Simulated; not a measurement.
Relaxed sheet of GdSCl:

```xyz
3
Lattice="3.8787 0.0000 0.0000 -1.9393 3.3590 0.0000 0.0000 0.0000 32.0000" Properties=species:S:1:pos:R:3 pbc="T T F"
Gd    0.0000    0.0000   16.1389
S     0.0000    2.2394   17.5693
Cl    0.0000    2.2394   14.2918
```

These are results of DFT PBE+U+D3(BJ), scalar-relativistic, plane waves, PAW, not measurements. Cutoff 420 eV; k points 9×9×1 on the computed 3-atom cell (Γ-centred); Gaussian smearing, width 0.02 eV; U_eff Gd 6.00 eV on the f shells (Löwdin-orthogonalised atomic orbitals); collinear spin with starting moments 7.7 0.0 0.0 μB. The sheet is isolated along c (Coulomb cut-off).

Atoms relax at each strain; gaps are the least on the k mesh and, where one was run, the band path; stress is positive in compression. Unstrained, the thickness is 3.277 Å; its gap was read on the k mesh alone and doesn't compare with the rows, so it is left out.

Question: How does it respond to biaxial strain?

Answer: 
```
strain (%)  ΔE (meV/cell)  σxx (N/m)  σyy (N/m)      gap  thickness (Å)
        -4           95.4       3.13       3.13  2.52 eV          3.366
        -2           23.2       1.47       1.47  2.52 eV          3.320
        +2           21.6      -1.29      -1.29  2.41 eV          3.239
        +4           84.5      -2.43      -2.43  2.33 eV          3.205
        +7          248.7      -3.89      -3.89  2.18 eV          3.161
```

The state reached may not be the lowest one. Spin-orbit coupling is left out, which matters for the bands of heavy elements. The sheet is a generated trial structure of the 1H type, which may not exist.

The stresses at ±2 % give slopes of 69 (xx) and 69 N/m (yy), which are C11 + C12 and C22 + C12 of the sheet. The energy agrees: (ΔE₊ + ΔE₋)/(ε²·A) with A = 13.03 Å² is 138 N/m, against their sum of 138 N/m.

Wall-clock times with 3 atoms in the input, where recorded: PBE+U+D3(BJ) cell relaxation, 15 s; PBE+U+D3(BJ) relaxation (5 runs), 24 to 32 s each. They ran on 4 threads of AMD EPYC 9R14 (Zen 4). Launch command: `dft run input.yaml --threads 4 --pin off --max-ram 10240MiB --backend cpu --events-out ev --progress --plain --runs-dir out`. Each time covers all that its run computed. The hosts were shared with other jobs. The program was a development build.
